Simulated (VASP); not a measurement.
# SiGe in VASP: a series of runs

One slab, SiGe, is run at these levels: PBE+D3(BJ); tasks: single point.

Program: VASP 6.6.1. These are calculated values, not measurements. Logs are shortened: lines on timing, memory, paths and dates and some standing lists are left out, and cuts for length are marked.

## Step 1: The cell of the first run

The cell holds a slab with vacuum, 4 atoms: a = 3.921 Å, b = 3.921 Å, c = 18.676 Å, α = 90.00°, β = 90.00°, γ = 120.00°.

The cell was built by a generator and needn't be a form met in nature.

## Step 2: Single point, PBE+D3(BJ) (upper layer slid by (4/6, 2/6) of the cell)

Contents of INCAR:

```
SYSTEM = SiGe
PREC = Accurate ; ENCUT = 520
EDIFF = 1E-7 ; ISMEAR = 0
SIGMA = 0.1 ; LREAL = .FALSE.
LASPH = .TRUE. ; NELM = 100
ALGO = Fast ; ISIF = 2
LWAVE = .FALSE. ; LCHARG = .TRUE.
LDIPOL = .TRUE. ; IDIPOL = 3
DIPOL = 0.5 0.5 0.376 ; GGA = PE
IVDW = 12 ; LELF = .TRUE.
LVHAR = .TRUE. ; LVACPOTAV = .TRUE.
NBANDS = 26
```

Contents of KPOINTS:

```
Automatic mesh
0
G
  9 9 1
  0 0 0
```

Contents of POSCAR:

```
SiGe
1.0
    3.9205606331      0.0000000000      0.0000000000
   -1.9602803165      3.3953051054      0.0000000000
    0.0000000000      0.0000000000     18.6764413549
Si Ge
2 2
Direct
    0.3333333333      0.6666666667      0.2724405887
    0.6666666667      1.3333333333      0.5100779733
    0.6666666667      0.3333333333      0.2409452590
    1.0000000000      1.0000000000      0.4785826436
```

Potentials or basis: VASP PAW PBE potentials, release 64 (Si, Ge_d).

Run with:

```
> cat potpaw_PBE.64/Si/POTCAR potpaw_PBE.64/Ge_d/POTCAR > POTCAR
> mpirun -np 1 vasp_std > vasp.out
```

OUTCAR:

```text
SYSTEM = SiGe
   PREC = Accurate
   ENCUT = 520
   EDIFF = 1E-7
   ISMEAR = 0
   LREAL = .FALSE.
   LASPH = .TRUE.
   NELM = 100
   ISIF = 2
   GGA = PE
   IVDW = 12
 IVDW          = 12

 ion  position               nearest neighbor table
   1  0.333  0.667  0.272-   3 2.34   3 2.34   3 2.34
   2  0.667  0.333  0.510-   4 2.34   4 2.34   4 2.34
   3  0.667  0.333  0.241-   1 2.34   1 2.34   1 2.34
   4  0.000  0.000  0.479-   2 2.34   2 2.34   2 2.34

  LATTYP: Found a hexagonal cell.
 ALAT       =     3.9205606331
 C/A-ratio  =     4.7637170045

  Lattice vectors:

 A1 = (   3.9205606331,   0.0000000000,   0.0000000000)
 A2 = (  -1.9602803165,   3.3953051054,   0.0000000000)
 A3 = (   0.0000000000,   0.0000000000,  18.6764413549)

Analysis of symmetry for initial positions (statically):
=====================================================================
 Subroutine PRICEL returns:
 Original cell was already a primitive cell.

 Routine SETGRP: Setting up the symmetry group for a
 hexagonal supercell.

 Subroutine GETGRP returns: Found  6 space group operations
 (whereof  6 operations were pure point group operations)
 out of a pool of 24 trial point group operations.

The static configuration has the point symmetry C_3v.

Analysis of symmetry for dynamics (positions and initial velocities):
=====================================================================
 Subroutine PRICEL returns:
 Original cell was already a primitive cell.

 Routine SETGRP: Setting up the symmetry group for a
 hexagonal supercell.

 Subroutine GETGRP returns: Found  6 space group operations
 (whereof  6 operations were pure point group operations)
 out of a pool of 24 trial point group operations.

The dynamic configuration has the point symmetry C_3v.

 Subroutine INISYM returns: Found  6 space group operations
 (whereof  6 operations are pure point group operations),
 and found     1 'primitive' translations

----------------------------------------------------------------------------------------

                                     Primitive cell

  volume of cell :     248.6114

  direct lattice vectors                    reciprocal lattice vectors
     3.920560633  0.000000000  0.000000000     0.255065562  0.147262171  0.000000000
    -1.960280317  3.395305105  0.000000000     0.000000000  0.294524341  0.000000000
[... 82 lines left out ...]
   ISIF   =      2    stress and relaxation
   ISYM   =      2    0-nonsym 1-usesym 2-fastsym
   POTIM  = 0.5000    time-step for ionic-motion
   TEBEG  =    0.0;   TEEND  =   0.0 temperature during run
   PSTRESS=    0.0 pullay stress
   NELECT =      36.0000    total number of electrons
   NUPDOWN=      -1.0000    fix difference up-down
   EMIN   =  10.00;   EMAX   =-10.00  energy-range for DOS
   EFERMI =   0.00;   METHOD = LEGACY
   ISMEAR =     0;   SIGMA  =   0.10  broadening in eV -4-tet -1-fermi 0-gaus
   EFERMI_NEDOS =   21; number of points for ismear=-14 and -15
   IALGO  =     68    algorithm
   IMIX   =      4    mixing-type and parameters
     AMIX     =   0.40;   BMIX     =  1.00
     AMIX_MAG =   1.60;   BMIX_MAG =  1.00
  volume/ion in A,a.u.               =      62.15       419.43
  Fermi-wavevector in a.u.,A,eV,Ry     =   0.859677  1.624554 10.055311  0.739044
  Thomas-Fermi vector in A             =   1.977068
   LORBIT       =      0    0 simple, 1 ext, 2 COOP (PROOUT), +10 PAW based schemes
   GGA     = PE    functional components
   LHFCALC =     F    Hartree Fock is set to
   AEXX    =    0.0000 exact exchange contribution
   IVDW    =    12    specifies the selected vdW correction
   LEPSILON=     F    determine dielectric tensor
   LRPA    =     F    only Hartree local field effects (RPA)
 non-spin polarized calculation
 RMM-DIIS sequential band-by-band and
 Gauss-broadening in eV      SIGMA  =   0.10
  energy-cutoff  :      520.00
  volume of cell :      248.61
 maximum number of plane-waves:      6747
 NGX is ok and might be reduce to    30
   NGX = 15   NGY = 15   NGZ = 69

 dipolmoment           0.000000      0.000000     -0.000001 electrons x Angstroem

 number of electron      36.0000000 magnetization

 dipolmoment           0.000000      0.000000      0.008534 electrons x Angstroem

 Free energy of the ion-electron system (eV)
  ---------------------------------------------------
  ext. energy  EPLUGINS =         0.00000000
  ---------------------------------------------------
  free energy    TOTEN  =       -17.56010540 eV

  energy without entropy =      -17.55727891  energy(sigma->0) =      -17.55869216

 E-fermi :  -1.1999     XC(G=0):  -4.3252

 val. band max:       -1.2070331994   @ k =   0.3333   0.3333   0.0000
 cond. band min:      -1.1935464720   @ k =   0.3333   0.3333   0.0000
 fundamental gap:      0.0134867275
 Fermi energy:        -1.1998663654

 k-point     1 :       0.0000    0.0000    0.0000
  band No.  band energies     occupation
      1     -25.5756      2.00000
      2     -25.5474      2.00000
      3     -25.5429      2.00000
      4     -25.5429      2.00000
      5     -25.5159      2.00000
      6     -25.5159      2.00000
[... 337 lines left out ...]
     25       5.2775      0.00000
     26       5.5824      0.00000

------------------------ aborting loop because EDIFF is reached ----------------------------------------

 Edisp (eV)   -0.89491

 E8    (eV) :    -0.3956

  FORCE on cell =-STRESS in cart. coord.  units (eV):
  Direction    XX          YY          ZZ          XY          YZ          ZX
  --------------------------------------------------------------------------------------
  -------------------------------------------------------------------------------------
  Total      -0.23737    -0.23737    -0.73209    -0.00000     0.00000     0.00000
  in kB      -1.52971    -1.52971    -4.71797    -0.00000     0.00000     0.00000
  external pressure =       -2.59 kB  Pullay stress =        0.00 kB

 VOLUME and BASIS-vectors are now :
 -----------------------------------------------------------------------------
  energy-cutoff  :      520.00
  volume of cell :      248.61
      direct lattice vectors                 reciprocal lattice vectors
     3.920560633  0.000000000  0.000000000     0.255065562  0.147262171  0.000000000
    -1.960280317  3.395305105  0.000000000     0.000000000  0.294524341  0.000000000
     0.000000000  0.000000000 18.676441355     0.000000000  0.000000000  0.053543391

 POSITION                                       TOTAL-FORCE (eV/Angst)
 -----------------------------------------------------------------------------------
     -0.00000      2.26354      5.08822         0.000000     -0.000000      0.123332
      1.96028      1.13177      9.52644        -0.000000      0.000000     -0.048934
      1.96028      1.13177      4.50000         0.000000      0.000000      0.044372
      0.00000      0.00000      8.93822         0.000000     -0.000000     -0.118770
 -----------------------------------------------------------------------------------
    total drift:                               -0.000002      0.000001      0.000408

  FREE ENERGIE OF THE ION-ELECTRON SYSTEM (eV)
  ---------------------------------------------------
  free  energy   TOTEN  =       -18.4550191073 eV

  energy  without entropy=      -18.4521926185  energy(sigma->0) =      -18.45360586

 vacuum level on the upper side and lower side of the slab         3.439         3.324
```

Run time: 3.7 min. Hardware: 1 thread of AMD EPYC 7R43 (Zen 3), shared host; peak memory 0.36 GiB.

What came out:

- Free energy: -18.4550 eV
- Largest force: 0.123 eV/Å
- Band gap on the k mesh: 0.01 eV, direct
- Dispersion energy per atom: -0.224 eV
- Ionisation potential of the upper face: 4.65 eV

Forces in eV/Å, atoms in the order of the input:
```
Si   0.000  0.000  0.123
Si   0.000  0.000 -0.049
Ge   0.000  0.000  0.044
Ge   0.000  0.000 -0.119
```

## Step 3: Single point, PBE+D3(BJ) (upper layer slid by (0/6, 3/6) of the cell)

Contents of INCAR:

```
SYSTEM = SiGe
PREC = Accurate
ENCUT = 520
EDIFF = 1E-7
ISMEAR = 0
SIGMA = 0.1
LREAL = .False.
LASPH = .True.
NELM = 100
ALGO = Fast
ISIF = 2
LWAVE = .False.
LCHARG = .False.
LDIPOL = .True.
IDIPOL = 3
DIPOL = 0.5 0.5 0.376
GGA = PE
IVDW = 12
NBANDS = 26
```

Contents of KPOINTS:

```
regular mesh
0
Gamma
  9 9 1
  0 0 0
```

Contents of POSCAR:

```
SiGe
1.0
    3.9205606331      0.0000000000      0.0000000000
   -1.9602803165      3.3953051054      0.0000000000
    0.0000000000      0.0000000000     18.6764413549
Si Ge
2 2
Direct
    0.3333333333      0.6666666667      0.2724405887
    0.0000000000      1.5000000000      0.5100779733
    0.6666666667      0.3333333333      0.2409452590
    0.3333333333      1.1666666667      0.4785826436
```

Potentials or basis: VASP PAW PBE potentials, release 64 (Si, Ge_d).

Run with:

```
> cat potpaw_PBE.64/Si/POTCAR potpaw_PBE.64/Ge_d/POTCAR > POTCAR
> mpirun -np 1 vasp_std > vasp.out
```

OUTCAR:

```text
SYSTEM = SiGe
   PREC = Accurate
   ENCUT = 520
   EDIFF = 1E-7
   ISMEAR = 0
   LREAL = .False.
   LASPH = .True.
   NELM = 100
   ISIF = 2
   GGA = PE
   IVDW = 12
 IVDW          = 12

 ion  position               nearest neighbor table
   1  0.333  0.667  0.272-   3 2.34   3 2.34   3 2.34
   2  0.000  0.500  0.510-   4 2.34   4 2.34   4 2.34
   3  0.667  0.333  0.241-   1 2.34   1 2.34   1 2.34
   4  0.333  0.167  0.479-   2 2.34   2 2.34   2 2.34

  LATTYP: Found a hexagonal cell.
 ALAT       =     3.9205606331
 C/A-ratio  =     4.7637170045

  Lattice vectors:

 A1 = (   3.9205606331,   0.0000000000,   0.0000000000)
 A2 = (  -1.9602803165,   3.3953051054,   0.0000000000)
 A3 = (   0.0000000000,   0.0000000000,  18.6764413549)

Analysis of symmetry for initial positions (statically):
=====================================================================
 Subroutine PRICEL returns:
 Original cell was already a primitive cell.

 Routine SETGRP: Setting up the symmetry group for a
 hexagonal supercell.

 Subroutine GETGRP returns: Found  2 space group operations
 (whereof  2 operations were pure point group operations)
 out of a pool of 24 trial point group operations.

The static configuration has the point symmetry C_1h.

Analysis of symmetry for dynamics (positions and initial velocities):
=====================================================================
 Subroutine PRICEL returns:
 Original cell was already a primitive cell.

 Routine SETGRP: Setting up the symmetry group for a
 hexagonal supercell.

 Subroutine GETGRP returns: Found  2 space group operations
 (whereof  2 operations were pure point group operations)
 out of a pool of 24 trial point group operations.

The dynamic configuration has the point symmetry C_1h.

 Subroutine INISYM returns: Found  2 space group operations
 (whereof  2 operations are pure point group operations),
 and found     1 'primitive' translations

----------------------------------------------------------------------------------------

                                     Primitive cell

  volume of cell :     248.6114

  direct lattice vectors                    reciprocal lattice vectors
     3.920560633  0.000000000  0.000000000     0.255065562  0.147262171  0.000000000
    -1.960280317  3.395305105  0.000000000     0.000000000  0.294524341  0.000000000
     0.000000000  0.000000000 18.676441355     0.000000000  0.000000000  0.053543391

  length of vectors
     3.920560633  3.920560633 18.676441355     0.294524341  0.294524341  0.053543391

  position of ions in fractional coordinates (direct lattice)
     0.333333333  0.666666667  0.272440589
     0.000000000  0.500000000  0.510077973
     0.666666667  0.333333333  0.240945259
     0.333333333  0.166666667  0.478582644

  ion indices of the primitive-cell ions
   primitive index   ion index
                 1           1
                 2           2
                 3           3
                 4           4

[... 32 lines left out ...]
  0.000000  0.222222  0.000000      4.000000
  0.333333  0.000000  0.000000      2.000000
[... 16 lines left out ...]
 -0.222222 -0.444444  0.000000      4.000000
  0.444444  0.333333  0.000000      4.000000
   k-points           NKPTS =     25   k-points in BZ     NKDIM =     25   number of bands    NBANDS=     26
   number of dos      NEDOS =    301   number of ions     NIONS =      4
   total plane-waves  NPLWV = 126000
   dimension x,y,z NGX =    30 NGY =   30 NGZ =  140
   dimension x,y,z NGXF=    60 NGYF=   60 NGZF=  280
   ions per type =               2   2
   NGX,Y,Z   is equivalent  to a cutoff of  12.72, 12.72, 12.46 a.u.
   NGXF,Y,Z  is equivalent  to a cutoff of  25.44, 25.44, 24.92 a.u.
 SYSTEM =  SiGe
   PREC   = accura    normal or accurate (medium, high low for compatibility)
   ISTART =      0    job   : 0-new  1-cont  2-samecut
   ICHARG =      2    charge: 1-file 2-atom 10-const
   ISPIN  =      1    spin polarized calculation?
   LNONCOLLINEAR =      F non collinear calculations
   LSORBIT =      F    spin-orbit coupling
   LASPH  =      T    aspherical Exc in radial PAW
   ENCUT  =  520.0 eV  38.22 Ry    6.18 a.u.   7.29  7.29 34.73*2*pi/ulx,y,z
   NELM   =    100;   NELMIN=  2; NELMDL= -5     # of ELM steps
   EDIFF  = 0.1E-06   stopping-criterion for ELM
   LREAL  =      F    real-space projection
   EDIFFG = 0.1E-05   stopping-criterion for IOM
   NSW    =      0    number of steps for IOM
   IBRION =     -1    ionic relax: 0-MD 1-quasi-New 2-CG
   NFREE  =      0    steps in history (QN), initial steepest desc. (CG)
   ISIF   =      2    stress and relaxation
   ISYM   =      2    0-nonsym 1-usesym 2-fastsym
   POTIM  = 0.5000    time-step for ionic-motion
   TEBEG  =    0.0;   TEEND  =   0.0 temperature during run
   PSTRESS=    0.0 pullay stress
   NELECT =      36.0000    total number of electrons
   NUPDOWN=      -1.0000    fix difference up-down
   EMIN   =  10.00;   EMAX   =-10.00  energy-range for DOS
   EFERMI =   0.00;   METHOD = LEGACY
   ISMEAR =     0;   SIGMA  =   0.10  broadening in eV -4-tet -1-fermi 0-gaus
   EFERMI_NEDOS =   21; number of points for ismear=-14 and -15
   IALGO  =     68    algorithm
   IMIX   =      4    mixing-type and parameters
     AMIX     =   0.40;   BMIX     =  1.00
     AMIX_MAG =   1.60;   BMIX_MAG =  1.00
  volume/ion in A,a.u.               =      62.15       419.43
  Fermi-wavevector in a.u.,A,eV,Ry     =   0.859677  1.624554 10.055311  0.739044
  Thomas-Fermi vector in A             =   1.977068
   LORBIT       =      0    0 simple, 1 ext, 2 COOP (PROOUT), +10 PAW based schemes
   GGA     = PE    functional components
   LHFCALC =     F    Hartree Fock is set to
   AEXX    =    0.0000 exact exchange contribution
   IVDW    =    12    specifies the selected vdW correction
   LEPSILON=     F    determine dielectric tensor
   LRPA    =     F    only Hartree local field effects (RPA)
 non-spin polarized calculation
 RMM-DIIS sequential band-by-band and
 Gauss-broadening in eV      SIGMA  =   0.10
  energy-cutoff  :      520.00
  volume of cell :      248.61
 maximum number of plane-waves:      6747
 NGX is ok and might be reduce to    30
   NGX = 15   NGY = 15   NGZ = 69

 dipolmoment           0.000000      0.000000     -0.000001 electrons x Angstroem

 number of electron      36.0000000 magnetization

 dipolmoment           0.000000      0.000000      0.009637 electrons x Angstroem

 Free energy of the ion-electron system (eV)
  ---------------------------------------------------
  ext. energy  EPLUGINS =         0.00000000
  ---------------------------------------------------
  free energy    TOTEN  =       -17.56295771 eV

  energy without entropy =      -17.56295474  energy(sigma->0) =      -17.56295623

 E-fermi :  -1.1843     XC(G=0):  -4.3209

 val. band max:       -1.4468200592   @ k =   0.3333   0.3333   0.0000
 cond. band min:      -0.9054962643   @ k =  -0.1111  -0.4444   0.0000
 fundamental gap:      0.5413237949
 Fermi energy:        -1.1843135993

 k-point     1 :       0.0000    0.0000    0.0000
  band No.  band energies     occupation
      1     -25.5771      2.00000
      2     -25.5572      2.00000
      3     -25.5456      2.00000
      4     -25.5454      2.00000
      5     -25.5250      2.00000
      6     -25.5246      2.00000
[... 685 lines left out ...]
     25       4.6208      0.00000
     26       5.3808      0.00000

 [... further k-points ...]

------------------------ aborting loop because EDIFF is reached ----------------------------------------

 vacuum level on the upper side and lower side of the slab       (xc-potential included)         0.020        -0.077

 Edisp (eV)   -0.89410

 E8    (eV) :    -0.3951

  FORCE on cell =-STRESS in cart. coord.  units (eV):
  Direction    XX          YY          ZZ          XY          YZ          ZX
  --------------------------------------------------------------------------------------
  -------------------------------------------------------------------------------------
  Total      -0.21039    -0.24972    -0.66288     0.03406    -0.04233    -0.07331
  in kB      -1.35588    -1.60934    -4.27195     0.21950    -0.27277    -0.47245
  external pressure =       -2.41 kB  Pullay stress =        0.00 kB

 VOLUME and BASIS-vectors are now :
 -----------------------------------------------------------------------------
  energy-cutoff  :      520.00
  volume of cell :      248.61
      direct lattice vectors                 reciprocal lattice vectors
     3.920560633  0.000000000  0.000000000     0.255065562  0.147262171  0.000000000
    -1.960280317  3.395305105  0.000000000     0.000000000  0.294524341  0.000000000
     0.000000000  0.000000000 18.676441355     0.000000000  0.000000000  0.053543391

 POSITION                                       TOTAL-FORCE (eV/Angst)
 -----------------------------------------------------------------------------------
     -0.00000      2.26354      5.08822        -0.002458     -0.001419      0.128558
     -0.98014      1.69765      9.52644        -0.012845     -0.007416     -0.031769
      1.96028      1.13177      4.50000         0.016922      0.009770      0.026362
      0.98014      0.56588      8.93822        -0.001619     -0.000934     -0.123151
 -----------------------------------------------------------------------------------
    total drift:                               -0.000005     -0.000001      0.000530

  FREE ENERGIE OF THE ION-ELECTRON SYSTEM (eV)
  ---------------------------------------------------
  free  energy   TOTEN  =       -18.4570557131 eV

  energy  without entropy=      -18.4570527449  energy(sigma->0) =      -18.45705423

 vacuum level on the upper side and lower side of the slab         3.422         3.312
```

Run time: 8 min. Hardware: 1 thread of AMD EPYC 7R43 (Zen 3), shared host; peak memory 0.39 GiB.

What came out:

```
Free energy                : -18.4571 eV
Largest force              : 0.129 eV/Å
Band gap on the k mesh     : 0.54 eV, indirect (least direct gap 0.55 eV)
Dispersion energy per atom : -0.224 eV
```

Forces on the atoms (eV/Å):
```
Si  -0.002 -0.001  0.129
Si  -0.013 -0.007 -0.032
Ge   0.017  0.010  0.026
Ge  -0.002 -0.001 -0.123
```
